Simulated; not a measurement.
The calculation used an electronic-structure code, DFT PBE, scalar-relativistic, plane waves, PAW. All cells share a 420 eV cutoff and Γ-centred k meshes spaced at most about 0.3 Å⁻¹ (about 0.25 or finer for metals, 2π included). Spin is collinear in cells that carry moments; the others ran without spin or lost their moments.

All energies are static (0 K, no zero-point motion).

Problem. Order these relaxed structures of Y2ScAs3 by energy, lowest first, with the energy over the lowest of them.
A.
(no moments)
```
CELL_PARAMETERS angstrom
2.91102 1.68068 5.94625
-2.91102 1.68068 5.94625
0.00000 -3.36135 5.94625
ATOMIC_POSITIONS crystal
Y 0.78996 0.78996 0.78996
Y 0.21004 0.21004 0.21004
Sc 0.00000 0.00000 0.00000
As 0.50000 0.50000 0.00000
As 0.00000 0.50000 0.50000
As 0.50000 0.00000 0.50000
```

B.
(parallel moments up to 0.7 μB)
```
CELL_PARAMETERS angstrom
-2.51116 2.51116 7.64404
2.51116 -2.51116 7.64404
2.51116 2.51116 -7.64404
ATOMIC_POSITIONS crystal
Y 0.31852 0.31852 0.00000
Y 0.68148 0.68148 0.00000
Sc 0.00000 0.00000 0.00000
As 0.75000 0.25000 0.50000
As 0.25000 0.75000 0.50000
As 0.50000 0.50000 0.00000
```

C.
(parallel moments up to 0.3 μB)
```
CELL_PARAMETERS angstrom
4.57462 0.00000 0.00000
-2.28731 3.96174 0.00000
0.00000 0.00000 7.61066
ATOMIC_POSITIONS crystal
Y 0.33333 0.66667 0.28210
Y 0.33333 0.66667 0.71790
Sc 0.66667 0.33333 0.00000
As 0.66667 0.33333 0.50000
As 0.00000 0.00000 0.00000
As 0.00000 0.00000 0.50000
```

Solution. C (0 meV/atom), B (223 meV/atom), A (379 meV/atom). Forms: C P-6m2; B I4/mmm; A R-3m. Counting As atoms around Sc and Y (those within 1.25 times the shortest such distance or 1.15 times the sum of covalent radii, 1.27 where that leaves under three; a plus sign parts nearer from farther groups; the shortest distance is added where it exceeds 1.18 times the sum of covalent radii): C has Y 6+3, Sc 3; B has Y 5, Sc 4 from 3.6 Å; A has Y 3, Sc 6. All come from invented guesses.

The magnetic state reached may not be the lowest. Cells relaxed within their symmetry can be saddle points. Some structure types and database cells were kept out of the candidates from the start, so a known form may be missing.
